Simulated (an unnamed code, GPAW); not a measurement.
**An Al chain with one Cu atom in line: relaxation, then transmission at several levels**

Wanted: T(E) of an Al chain with one Cu atom in line at a relaxed geometry in two programs, beside the unrelaxed structure.

Main program and level: GPAW 26.7.0 and the unnamed code; unnamed-code plane waves; relaxation of the junction with the lead ends held; PAW set soft_1, in the first sound run; inputs show where later runs differ.

## (1) The starting structure

The cell holds 15 atoms: 14 Al and 1 Cu. Its edges and angles: a = 9.000 Å, b = 9.000 Å, c = 35.848 Å, α = 90.0°, β = 90.0°, γ = 90.0°. Regions: left lead, 7 atoms (7 Al); channel, 1 atom (1 Cu); right lead, 7 atoms (7 Al). Vacuum lies along a and b. The structure is stacked along c, and the current runs across the ab planes.

## (2) Relaxation

Transmission follows bond lengths closely, so the atoms between the held lead ends are relaxed first, from a slightly shaken start that lets symmetry break.

File input.yaml:

```yaml
crystal:
  lattice:
    - [9.0, 0.0, 0.0]
    - [0.0, 9.0, 0.0]
    - [0.0, 0.0, 35.8478]
  atoms:
    - { symbol: Al, position: [0.5, 0.5, 0.0334748576] }
    - { symbol: Al, position: [0.5, 0.5, 0.1004245728] }
    - { symbol: Al, position: [0.5, 0.5, 0.167374288] }
    - { symbol: Al, position: [0.5, 0.5, 0.2343240031] }
    - { symbol: Al, position: [0.5, 0.5, 0.3012737183] }
    - { symbol: Al, position: [0.4952304233, 0.4968781743, 0.3685531093] }
    - { symbol: Al, position: [0.4982530446, 0.501752054, 0.4358487748] }
    - { symbol: Cu, position: [0.4951882287, 0.5033902126, 0.4995015187] }
    - { symbol: Al, position: [0.5069802833, 0.5024289631, 0.5643757864] }
    - { symbol: Al, position: [0.500671626, 0.5007165931, 0.6320523308] }
    - { symbol: Al, position: [0.5, 0.5, 0.6987262817] }
    - { symbol: Al, position: [0.5, 0.5, 0.7656759969] }
    - { symbol: Al, position: [0.5, 0.5, 0.832625712] }
    - { symbol: Al, position: [0.5, 0.5, 0.8995754272] }
    - { symbol: Al, position: [0.5, 0.5, 0.9665251424] }
kpoints:
  mp_grid: { grid: [1, 1, 2] }
hamiltonian:
  xc: pbe
  pseudopotentials: { kind: paw, paw: { folder: soft_1 } }
scf:
  occupations: { method: fermi_dirac, width: 0.1 }
relax:
  f_tol: 0.03
  max_steps: 80
  constraints: [{ sites: [0, 1, 2, 3, 4, 10, 11, 12, 13, 14] }]
```

Launch:

```
$ dft run input.yaml --threads 4 --pin off --max-ram 8192MiB --backend cpu --events-out ev --progress --plain --runs-dir out
```

Numbers of over 12 decimals in the logs are rounded to 6 here.

What it wrote:

```text
Engine: dft, x86_64-unknown-linux-gnu
Pseudopotentials: kind: paw
Pseudopotential: Al, paw, valence charge 3, recommended cutoff 420 eV (normal), soft_1/Al.paw
Pseudopotential: Cu, paw, valence charge 19, recommended cutoff 420 eV (normal), soft_1/Cu.paw
Functional definition: PBE
  parameter kappa = 0.804
  parameter beta = 0.066725
  exchange = pbe_x(kappa = kappa, mu = beta*pi^2/3)
  correlation = pbe_c(beta = beta)
Crystal: 15 atoms, lattice volume = 2903.672 Å³
Basis set: ecut = 420 eV, 56731 PW (Γ), exchange–correlation on 128×128×480 points (8 copies of the dense FFT grid, shifted against one another)
Bands: 46, of which v1, the nominal top of the filled ones, is band 31 counted from 1 (30 counted from 0)
Symmetry: 1 space group operations
Space group: P1 (ITA 1), of the structure as read, at distance tolerance 1.4e-4 Å
k-points: 2
Non-local potential: Al, projectors of the file, l = 0: 2, l = 1: 2, l = 2: 1
Non-local potential: Cu, projectors of the file, l = 0: 3, l = 1: 2, l = 2: 3, l = 3: 1
PAW form: soft (Blöchl's): semilocal exchange-correlation on the pseudo side does not see the compensation charge
PAW one-centre angular grid: Al, 110 points (default); XC on 64 Gauss nodes
PAW one-centre angular grid: Cu, 590 points (default); XC on 64 Gauss nodes
Initial density: superposition of atomic densities (neutral atoms: chi_scale 0, normalization atom)
Initial wavefunctions: pseudopotential atomic-orbital guess
Functional: x = pbe(κ = 0.804, μ = 0.219515), c = pbe(β = 0.066725)
SCF iter   1: F=—  HF=-14125.240857 eV  |F-HF|=—  |Δ(HF+E_count)|=         —  Δρ=1.77e-2  dr2=1.15e1  ethr=3.10e-3  ⟨swp⟩=7.5  Hψ=448  notcnv=0
preconditioner: auto → LDOS  [metal: Δε(μ)=0.156 eV  Ē_g=4.038 eV  σ=0.100 eV  W_gap=0.33  n_scr=132 (ndim 8)  ℏωp=5.0 eV  f_vac=0.579  D(μ)=19.63/eV (n_scr^D=68)  β→1.0]
SCF iter   2: F=—  HF=-14123.864577 eV  |F-HF|=—  |Δ(HF+E_count)|=    1.38e0  Δρ=1.90e-2  dr2=6.59e0  ethr=3.10e-3  ⟨swp⟩=3.0  Hψ=273  notcnv=0
SCF iter   3: F=—  HF=-14129.998891 eV  |F-HF|=—  |Δ(HF+E_count)|=    6.13e0  Δρ=1.43e-1  dr2=7.09e2  ethr=3.10e-3  ⟨swp⟩=4.0  Hψ=274  notcnv=0  recentre
SCF iter   4: F=—  HF=-14122.575689 eV  |F-HF|=—  |Δ(HF+E_count)|=    7.42e0  Δρ=3.55e-3  dr2=5.53e-1  ethr=3.10e-3  ⟨swp⟩=3.5  Hψ=264  notcnv=0
SCF iter   5: F=—  HF=-14122.586483 eV  |F-HF|=—  |Δ(HF+E_count)|=   1.08e-2  Δρ=2.54e-3  dr2=2.38e-1  ethr=9.06e-4  ⟨swp⟩=1.0  Hψ=108  notcnv=0
SCF iter   6: F=—  HF=-14122.600018 eV  |F-HF|=—  |Δ(HF+E_count)|=   1.35e-2  Δρ=2.08e-3  dr2=1.49e-1  ethr=3.91e-4  ⟨swp⟩=1.0  Hψ=92  notcnv=0
SCF iter   7: F=—  HF=-14122.591558 eV  |F-HF|=—  |Δ(HF+E_count)|=   8.46e-3  Δρ=1.35e-3  dr2=8.21e-2  ethr=2.45e-4  ⟨swp⟩=1.0  Hψ=92  notcnv=0
SCF iter   8: F=—  HF=-14122.590588 eV  |F-HF|=—  |Δ(HF+E_count)|=   9.70e-4  Δρ=1.29e-3  dr2=6.22e-2  ethr=1.35e-4  ⟨swp⟩=1.0  Hψ=108  notcnv=0
SCF iter   9: F=—  HF=-14122.588044 eV  |F-HF|=—  |Δ(HF+E_count)|=   2.54e-3  Δρ=1.09e-3  dr2=4.43e-2  ethr=1.02e-4  ⟨swp⟩=1.0  Hψ=92  notcnv=0
SCF iter  10: F=—  HF=-14122.585856 eV  |F-HF|=—  |Δ(HF+E_count)|=   2.19e-3  Δρ=8.81e-4  dr2=2.96e-2  ethr=7.26e-5  ⟨swp⟩=1.0  Hψ=92  notcnv=0
SCF iter  11: F=—  HF=-14122.581551 eV  |F-HF|=—  |Δ(HF+E_count)|=   4.30e-3  Δρ=3.45e-5  dr2=9.62e-5  ethr=4.86e-5  ⟨swp⟩=2.0  Hψ=113  notcnv=0
SCF iter  12: F=—  HF=-14122.581516 eV  |F-HF|=—  |Δ(HF+E_count)|=   3.46e-5  Δρ=3.10e-5  dr2=5.14e-5  ethr=1.58e-7  ⟨swp⟩=3.0  Hψ=193  notcnv=0
SCF iter  13: F=—  HF=-14122.581517 eV  |F-HF|=—  |Δ(HF+E_count)|=   2.65e-7  Δρ=3.34e-5  dr2=2.75e-5  ethr=8.43e-8  ⟨swp⟩=2.0  Hψ=150  notcnv=0
SCF iter  14: F=-14122.581511 eV  HF=-14122.581513 eV  |F-HF|=1.73e-6  |Δ(HF+E_count)|=   4.01e-6  Δρ=8.15e-6  dr2=2.18e-6  ethr=3.69e-8  ⟨swp⟩=5.0  Hψ=285  notcnv=0
SCF 1 converged in 14 iterations: F = -14122.581511 eV  dr2 = 2.18e-6
  greatest PAW one-centre occupation: 1.000 electrons in one spin orbital (limit 2), on the Cu atom at site 7 (counted from 0), in its partial waves of l = 0
relax step   1: F+E_penalty+E_count = -14122.58151088 eV  Δ(F+E_penalty+E_count) = +0.000e0 eV  max|allowed force component| = 5.942e-1 eV/Å  Δτ_max = 0.0000 Å  (14 SCF iters, dr2 threshold 2.25e-5 eV, accepted)
Initial density: handed on by an earlier stage of this run
Initial wavefunctions: those handed on with the density
iter 1 solved again at ethr=1.43e-4 eV; its pass at ethr=3.10e-3 eV (dr2=8.71e-2 eV) is discarded
SCF iter   1: F=—  HF=-14122.604571 eV  |F-HF|=—  |Δ(HF+E_count)|=         —  Δρ=4.52e-4  dr2=8.56e-2  ethr=1.43e-4  ⟨swp⟩=1.0  Hψ=247  notcnv=0
preconditioner: auto → LDOS  [metal: Δε(μ)=0.077 eV  Ē_g=3.980 eV  σ=0.100 eV  W_gap=0.19  n_scr=132 (ndim 8)  ℏωp=5.0 eV  f_vac=0.621  D(μ)=21.20/eV (n_scr^D=84)  β→1.0]
SCF iter   2: F=—  HF=-14122.600205 eV  |F-HF|=—  |Δ(HF+E_count)|=   4.37e-3  Δρ=1.62e-4  dr2=6.54e-3  ethr=1.40e-4  ⟨swp⟩=1.0  Hψ=92  notcnv=0
SCF iter   3: F=—  HF=-14122.599938 eV  |F-HF|=—  |Δ(HF+E_count)|=   2.66e-4  Δρ=7.68e-5  dr2=1.38e-3  ethr=1.07e-5  ⟨swp⟩=1.0  Hψ=92  notcnv=0
SCF iter   4: F=—  HF=-14122.599930 eV  |F-HF|=—  |Δ(HF+E_count)|=   8.58e-6  Δρ=7.52e-5  dr2=2.63e-4  ethr=2.26e-6  ⟨swp⟩=1.5  Hψ=94  notcnv=0
SCF iter   5: F=—  HF=-14122.599935 eV  |F-HF|=—  |Δ(HF+E_count)|=   5.40e-6  Δρ=9.52e-5  dr2=1.68e-4  ethr=4.31e-7  ⟨swp⟩=2.0  Hψ=135  notcnv=0
SCF iter   6: F=-14122.599904 eV  HF=-14122.599909 eV  |F-HF|=4.63e-6  |Δ(HF+E_count)|=   2.66e-5  Δρ=1.46e-5  dr2=6.11e-6  ethr=3.62e-8  ⟨swp⟩=4.0  Hψ=321  notcnv=0
SCF 2 converged in 6 iterations: F = -14122.599904 eV  dr2 = 6.11e-6
relax step   2: F+E_penalty+E_count = -14122.59990391 eV  Δ(F+E_penalty+E_count) = -1.839e-2 eV  max|allowed force component| = 1.435e-1 eV/Å  Δτ_max = 0.0345 Å  (6 SCF iters, dr2 threshold 2.21e-5 eV, accepted)
iter 1 solved again at ethr=3.21e-4 eV; its pass at ethr=3.10e-3 eV (dr2=1.96e-1 eV) is discarded
SCF iter   1: F=—  HF=-14122.627613 eV  |F-HF|=—  |Δ(HF+E_count)|=         —  Δρ=1.91e-3  dr2=1.32e-1  ethr=3.21e-4  ⟨swp⟩=1.0  Hψ=361  notcnv=0
preconditioner: auto → LDOS  [metal: Δε(μ)=0.083 eV  Ē_g=3.972 eV  σ=0.100 eV  W_gap=0.20  n_scr=132 (ndim 8)  ℏωp=5.0 eV  f_vac=0.621  D(μ)=21.53/eV (n_scr^D=84)  β→1.0]
SCF iter   2: F=—  HF=-14122.623071 eV  |F-HF|=—  |Δ(HF+E_count)|=   4.54e-3  Δρ=1.92e-3  dr2=7.55e-2  ethr=2.17e-4  ⟨swp⟩=2.0  Hψ=177  notcnv=0
SCF iter   3: F=—  HF=-14122.628773 eV  |F-HF|=—  |Δ(HF+E_count)|=   5.70e-3  Δρ=2.46e-3  dr2=1.06e-1  ethr=1.24e-4  ⟨swp⟩=2.0  Hψ=154  notcnv=0
SCF iter   4: F=—  HF=-14122.612146 eV  |F-HF|=—  |Δ(HF+E_count)|=   1.66e-2  Δρ=7.71e-4  dr2=1.10e-2  ethr=1.24e-4  ⟨swp⟩=2.0  Hψ=106  notcnv=0
SCF iter   5: F=—  HF=-14122.610549 eV  |F-HF|=—  |Δ(HF+E_count)|=   1.60e-3  Δρ=2.04e-4  dr2=7.87e-4  ethr=1.80e-5  ⟨swp⟩=2.0  Hψ=122  notcnv=0
SCF iter   6: F=—  HF=-14122.610333 eV  |F-HF|=—  |Δ(HF+E_count)|=   2.16e-4  Δρ=2.08e-5  dr2=2.84e-5  ethr=1.29e-6  ⟨swp⟩=2.0  Hψ=108  notcnv=0
SCF iter   7: F=—  HF=-14122.610337 eV  |F-HF|=—  |Δ(HF+E_count)|=   4.48e-6  Δρ=1.25e-5  dr2=7.51e-6  ethr=4.66e-8  ⟨swp⟩=2.5  Hψ=129  notcnv=0
SCF iter   8: F=-14122.610337 eV  HF=-14122.610337 eV  |F-HF|=3.41e-7  |Δ(HF+E_count)|=   1.22e-7  Δρ=2.84e-6  dr2=7.41e-7  ethr=2.11e-9  ⟨swp⟩=3.5  Hψ=352  notcnv=0
SCF 3 converged in 8 iterations: F = -14122.610337 eV  dr2 = 7.41e-7
relax step   3: F+E_penalty+E_count = -14122.61033703 eV  Δ(F+E_penalty+E_count) = -1.043e-2 eV  max|allowed force component| = 2.367e-1 eV/Å  Δτ_max = 0.2000 Å  (8 SCF iters, dr2 threshold 1.29e-6 eV, accepted)
[... from here on, the SCF cycles and remarks between the steps are left out ...]
relax step   4: F+E_penalty+E_count = -14122.64637373 eV  Δ(F+E_penalty+E_count) = -3.604e-2 eV  max|allowed force component| = 2.994e-1 eV/Å  Δτ_max = 0.2000 Å  (8 SCF iters, dr2 threshold 3.50e-6 eV, accepted)
relax step   5: F+E_penalty+E_count = -14122.68998575 eV  Δ(F+E_penalty+E_count) = -4.361e-2 eV  max|allowed force component| = 2.223e-1 eV/Å  Δτ_max = 0.1966 Å  (6 SCF iters, dr2 threshold 8.96e-5 eV, accepted)
relax step   6: F+E_penalty+E_count = -14122.73195890 eV  Δ(F+E_penalty+E_count) = -4.197e-2 eV  max|allowed force component| = 9.543e-2 eV/Å  Δτ_max = 0.1950 Å  (7 SCF iters, dr2 threshold 2.72e-5 eV, accepted)
relax step   7: F+E_penalty+E_count = -14122.74359063 eV  Δ(F+E_penalty+E_count) = -1.163e-2 eV  max|allowed force component| = 1.588e-2 eV/Å  Δτ_max = 0.1944 Å  (8 SCF iters, dr2 threshold 1.68e-6 eV, accepted)
relax step   8: F+E_penalty+E_count = -14122.74359169 eV  Δ(F+E_penalty+E_count) = -1.056e-6 eV  max|allowed force component| = 1.587e-2 eV/Å  Δτ_max = 0.0000 Å  (4 SCF iters, accepted)
relax step   9: F+E_penalty+E_count = -14122.74694309 eV  Δ(F+E_penalty+E_count) = -3.351e-3 eV  max|allowed force component| = 2.943e-2 eV/Å  Δτ_max = 0.1365 Å  (10 SCF iters, accepted)
relax step  10: F+E_penalty+E_count = -14122.74898415 eV  Δ(F+E_penalty+E_count) = -2.041e-3 eV  max|allowed force component| = 2.940e-2 eV/Å  Δτ_max = 0.1740 Å  (10 SCF iters, accepted)
relax step  11: F+E_penalty+E_count = -14122.74949883 eV  Δ(F+E_penalty+E_count) = -5.147e-4 eV  max|allowed force component| = 4.076e-2 eV/Å  Δτ_max = 0.0910 Å  (9 SCF iters, accepted)
relax step  12: F+E_penalty+E_count = -14122.74977458 eV  Δ(F+E_penalty+E_count) = -2.757e-4 eV  max|allowed force component| = 6.025e-3 eV/Å  Δτ_max = 0.0230 Å  (7 SCF iters, dr2 threshold 1.66e-6 eV, accepted)
iter 1 solved again at ethr=3.64e-10 eV; its pass at ethr=3.10e-3 eV (dr2=2.22e-7 eV) is discarded
SCF iter   1: F=—  HF=-14122.750108 eV  |F-HF|=—  |Δ(HF+E_count)|=         —  Δρ=1.74e-6  dr2=2.25e-7  ethr=3.64e-10  ⟨swp⟩=1.0  Hψ=232  notcnv=0
preconditioner: auto → LDOS  [metal: Δε(μ)=0.119 eV  Ē_g=3.922 eV  σ=0.100 eV  W_gap=0.28  n_scr=132 (ndim 8)  ℏωp=5.0 eV  f_vac=0.617  D(μ)=20.92/eV (n_scr^D=84)  β→1.0]
SCF iter   2: F=—  HF=-14122.749775 eV  |F-HF|=—  |Δ(HF+E_count)|=   3.33e-4  Δρ=2.59e-6  dr2=2.00e-7  ethr=3.64e-10  ⟨swp⟩=2.0  Hψ=160  notcnv=0
SCF iter   3: F=—  HF=-14122.749775 eV  |F-HF|=—  |Δ(HF+E_count)|=   2.56e-8  Δρ=3.31e-6  dr2=2.29e-7  ethr=3.28e-10  ⟨swp⟩=2.0  Hψ=137  notcnv=0
SCF iter   4: F=-14122.749775 eV  HF=-14122.749775 eV  |F-HF|=1.16e-8  |Δ(HF+E_count)|=   3.50e-8  Δρ=5.51e-7  dr2=2.34e-8  ethr=1.64e-10  ⟨swp⟩=3.0  Hψ=291  notcnv=0
SCF 13 converged in 4 iterations: F = -14122.749775 eV  dr2 = 2.34e-8
relax step  13: F+E_penalty+E_count = -14122.74977465 eV  Δ(F+E_penalty+E_count) = -7.208e-8 eV  max|allowed force component| = 6.098e-3 eV/Å  Δτ_max = 0.0000 Å  (4 SCF iters, accepted)
SCF converged after 4 iterations
Free energy (F): -14122.749775 eV
Harris-Foulkes:  -14122.749775 eV  (|F-HF|=1.16e-8)
Internal energy: -14122.059908 eV  (E = F + TS)
E sigma→0 (E₀):  -14122.404841 eV
Entropy (-TS):   -0.689867 eV (-45.991 meV/atom)
Fermi energy:    -2.983306 eV
--- Per-component energies (eV) ---
  E_band       = -973.355420
  E_kinetic    = 525.247559
  E_local      = -11991.308816  (includes V_loc(G=0)·N_el)
  E_nonlocal   = 1050.596335
  E_hartree    = 5343.200868
  E_xc         = -552.143994
  E_vxc        = -436.252091  (∫ρ·V_xc dr)
  E_paw        = -8396.348194  (= ΣΔE_a)
  E_vpaw       = -808.045621  (= ΣTr[D̂ρ^β])
  E_aug_tail   = 0.000964  (compensation charges beyond the density's cutoff)
  E_ewald      = -101.304629
  E_smearing   = -0.689867  (= −TS)
  E_closure    = 0.000000  (closes the sum)
  Σ components = -14122.749775   (vs F -14122.749775, Δ=0.00e0)
--- Forces (eV/Å), atoms counted from 1 ---
  atom   1  Al     0.00362655     0.00388232    -0.00184034
  atom   2  Al    -0.02270145    -0.02434397    -0.01855775
  atom   3  Al     0.06577260     0.06995566    -0.08719349
  atom   4  Al    -0.09634011    -0.10162705    -0.16284931
  atom   5  Al     0.05160795     0.05246126     0.68223245
  atom   6  Al    -0.00033679    -0.00029204     0.00609803
  atom   7  Al    -0.00251841     0.00056920    -0.00367732
  atom   8  Cu     0.00130990    -0.00180686    -0.00255755
  atom   9  Al    -0.00137276     0.00210201     0.00588174
  atom  10  Al     0.00024012    -0.00016307    -0.00103904
  atom  11  Al     0.05075594     0.05115283    -0.68514764
  atom  12  Al    -0.09692833    -0.10110017     0.16200581
  atom  13  Al     0.06609010     0.06947949     0.08651785
  atom  14  Al    -0.02275015    -0.02418945     0.01843682
  atom  15  Al     0.00354608     0.00392673     0.00169160
  max |Σ_I F_I| component: 6.90e-6 eV/Å
--- Relaxed structure (13 steps of the walk, 13 accepted, 0 SCFs on fresh bases) ---
  F+E_penalty+E_count = -14122.74977465 eV   max|allowed force component| = 6.098e-3 eV/Å
  atoms:
    - { symbol: Al, position: [0.5, 0.5, 0.033475] }
    - { symbol: Al, position: [0.5, 0.5, 0.100425] }
    - { symbol: Al, position: [0.5, 0.5, 0.167374288] }
    - { symbol: Al, position: [0.5, 0.5, 0.2343240031] }
    - { symbol: Al, position: [0.5, 0.5, 0.3012737183] }
    - { symbol: Al, position: [0.427285, 0.422051, 0.365367] }
    - { symbol: Al, position: [0.492343, 0.489322, 0.433303] }
    - { symbol: Cu, position: [0.500942, 0.498414, 0.499964] }
    - { symbol: Al, position: [0.492160, 0.489230, 0.566602] }
    - { symbol: Al, position: [0.427096, 0.422715, 0.634577] }
    - { symbol: Al, position: [0.5, 0.5, 0.6987262817] }
    - { symbol: Al, position: [0.5, 0.5, 0.7656759969] }
    - { symbol: Al, position: [0.5, 0.5, 0.832625712] }
    - { symbol: Al, position: [0.5, 0.5, 0.899575] }
    - { symbol: Al, position: [0.5, 0.5, 0.9665251424] }
```

It took 49 s on 4 threads of AMD EPYC 9R14 (Zen 4), shared host; peak memory 2.5 GiB; 2.7 min of CPU time.

Step by step:

```
step  energy less that of the first step (eV)  largest force component (eV/Å)
   1                                   0.0000                          0.5942
   2                                  -0.0184                          0.1435
   3                                  -0.0288                          0.2367
   4                                  -0.0649                          0.2994
   5                                  -0.1085                          0.2223
   6                                  -0.1504                          0.0954
   7                                  -0.1621                          0.0159
   8                                  -0.1621                          0.0159
   9                                  -0.1654                          0.0294
  10                                  -0.1675                          0.0294
  11                                  -0.1680                          0.0408
  12                                  -0.1683                          0.0060
  13                                  -0.1683                          0.0061
```

The atoms that moved most (Å):

```
atom      dx      dy      dz  length
Al10  -0.662  -0.702   0.091   0.969
 Al6  -0.612  -0.673  -0.114   0.917
 Al9  -0.133  -0.119   0.080   0.196
 Al7  -0.053  -0.112  -0.091   0.154
 Cu8   0.052  -0.045   0.017   0.070
```

Numbers from this step:

- free energy: -14122.7498 eV
- smearing term TS: 0.6899 eV
- symmetry operations: 1

The relaxation lowered the energy of the cell by 0.168 eV.

(Part 1 of 4 ends here.)

[Logs are printed without paths, hosts, clocks, repeated set-up lines and the standing remarks that a program may print on its own settings, such as how far it seeks lower states.]

[Hosts, paths, dates, database ids (printed as entryN), source tags and the programs' standing remarks are cut or masked in the printed files.]
